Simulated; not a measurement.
The calculation used an electronic-structure code, DFT PBE, scalar-relativistic, plane waves, PAW. Settings: cutoff 420 eV, Γ-centred meshes spaced at most about 0.3 Å⁻¹, and about 0.25 Å⁻¹ or finer for metals (2π included), Gaussian smearing. No spin polarisation.

These are static total energies at zero pressure.

Two forms of Ta2Al5 were relaxed alike.

A.

```xyz
7
Lattice="4.7517 -1.9185 0.0000 4.7517 1.9185 0.0000 -0.6967 0.0000 6.2431" Properties=species:S:1:pos:R:3 pbc="T T T"
Ta    3.9357    0.0000    1.7556
Ta    4.8711    0.0000    4.4875
Al    7.7188    0.0000    3.5912
Al    6.7266    0.0000    0.9032
Al    1.0879    0.0000    2.6519
Al    2.0801    0.0000    5.3399
Al    0.0000    0.0000    0.0000
```

B.

```xyz
7
Lattice="6.8663 0.0000 0.0000 0.0000 2.8471 0.0000 -3.3065 0.0000 6.0872" Properties=species:S:1:pos:R:3 pbc="T T T"
Ta    3.6829    1.4236    1.4588
Ta   -0.1231    1.4236    4.6284
Al    4.2802    0.0000    3.9551
Al   -0.7204    0.0000    2.1322
Al    1.4310    0.0000    0.3700
Al    2.1288    0.0000    5.7172
Al    1.7799    0.0000    3.0436
```

Question: Which form is favoured at zero pressure, and by what margin per atom?

Answer: A is lower, by 47 meV/atom. A has Ta and Al ordered on fcc sites, space group C2/m (No. 12), 16.3 Å³/atom and no gap on its mesh; B has space group P2/m (No. 10), 17.0 Å³/atom and no gap. Counting all near atoms (those within 1.25 times the shortest distance at each site), A has Ta 12, Al 12 and B has Ta 13, Al 10. The denser one is the lower, and pressure would at first widen the difference. In A, Ta is surrounded by 11 Al at 2.73–2.99 Å and 1 Ta at 2.89 Å; around Al on a site of symmetry m lie 7 Al at 2.74–3.02 Å and 5 Ta at 2.83–2.99 Å; Al on a second site of symmetry m is surrounded by 8 Al at 2.74–2.92 Å and 4 Ta at 2.87–2.92 Å; 1 more site not described. In B, Ta has 3 Ta at 2.85–2.96 Å and 10 Al at 2.86–2.94 Å; around Al on a site of symmetry m lie 6 Al at 2.60–2.85 Å and 4 Ta at 2.92–2.94 Å; Al on a second site of symmetry m is surrounded by 6 Al at 2.60–2.96 Å and 4 Ta at 2.88–2.91 Å; 1 more site not described. Origin: A, invented; B, invented, then shaken at random and relaxed again.

These runs have no spin–orbit coupling, which can matter for Ta. Cells relaxed within their symmetry can be saddle points.
